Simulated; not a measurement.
# Mo2W: competing structures

These are results of an electronic-structure code, DFT PBE, scalar-relativistic, plane waves, PAW, not measurements. Settings: cutoff 420 eV, Γ-centred meshes spaced at most about 0.3 Å⁻¹, and about 0.25 Å⁻¹ or finer for metals (2π included), Gaussian smearing. No spin polarisation.

Formation energies are uncorrected and refer to the elements' standard structures at the same level.

These are static total energies at zero pressure. Only the structures computed here compete, so a lower one can exist. For metals, differences of a few meV/atom aren't resolved. Spin–orbit coupling, which can matter for W, is left out.

Invented guesses were relaxed alike, and ends that match in structure were merged. ΔE counts from the first row. Coordination counts all near atoms (those within 1.25 times the shortest distance at each site; a plus sign parts nearer from farther groups). The ends were matched against large subsets of the Crystallography Open Database and the Materials Project, so a missing match doesn't prove that a structure is unreported.

```
#                         reached from            type and space group  atoms  Å³/atom   coordination  ΔE (meV/atom)  gap on mesh (eV)  in databases
1  a cell proposed by chemical analogy  MoSi2 (C11b), I4/mmm (No. 139)      3     15.9  Mo 8+6, W 8+6              0              0.00      no match
2                  Ta2Se type (P4/nmm)                P4/nmm (No. 129)      6     15.9  Mo 8+6, W 8+6              4              0.00      no match
3  a cell proposed by chemical analogy                P4/nmm (No. 129)     12     15.9  Mo 8+6, W 8+6              5              0.00      no match
4  a cell proposed by chemical analogy                 P-3m1 (No. 164)      3     15.9  Mo 8+6, W 8+6              5              0.00      no match
5  a cell proposed by chemical analogy                   Fmmm (No. 69)      3     15.9  Mo 8+6, W 8+6              8              0.00      no match
```

The first two are tied within the noise. The first: Space group I4/mmm (No. 139), tetragonal, a = 3.168 Å, c = 9.508 Å. Mo has 4 Mo at 2.74 Å, 4 W at 2.74 Å, 5 Mo at 3.17 Å and 1 W at 3.17 Å; W is surrounded by 8 Mo at 2.74 Å, 4 W at 3.17 Å and 2 Mo at 3.17 Å. Its energy over the elements is 0.00 eV/atom. The formation energy is too near zero to say whether this cell lies below the elements. An observed structure of this formula, if there is one, may be missing.

```xyz
3
Lattice="-1.5840 1.5840 4.7539 1.5840 -1.5840 4.7539 1.5840 1.5840 -4.7539" Properties=species:S:1:pos:R:3 pbc="T T T"
Mo    0.0000    0.0000    3.1691
Mo    0.0000    0.0000    6.3387
W     0.0000    0.0000    0.0000
```

The second: Space group P4/nmm (No. 129), tetragonal, a = 3.170 Å, c = 9.492 Å. Mo on its first site has 4 Mo at 2.74 Å, 4 W at 2.74 Å, 5 Mo at 3.15–3.17 Å and 1 W at 3.18 Å; Mo on its second site has 8 Mo at 2.74 Å, 5 Mo at 3.15–3.17 Å and 1 W at 3.16 Å; around W lie 4 Mo at 2.74 Å, 4 W at 2.75 Å, 2 Mo at 3.16–3.18 Å and 4 W at 3.17 Å. Counting all near atoms, the first and the second both have Mo 8+6, W 8+6. Cells relaxed within their symmetry can be saddle points.
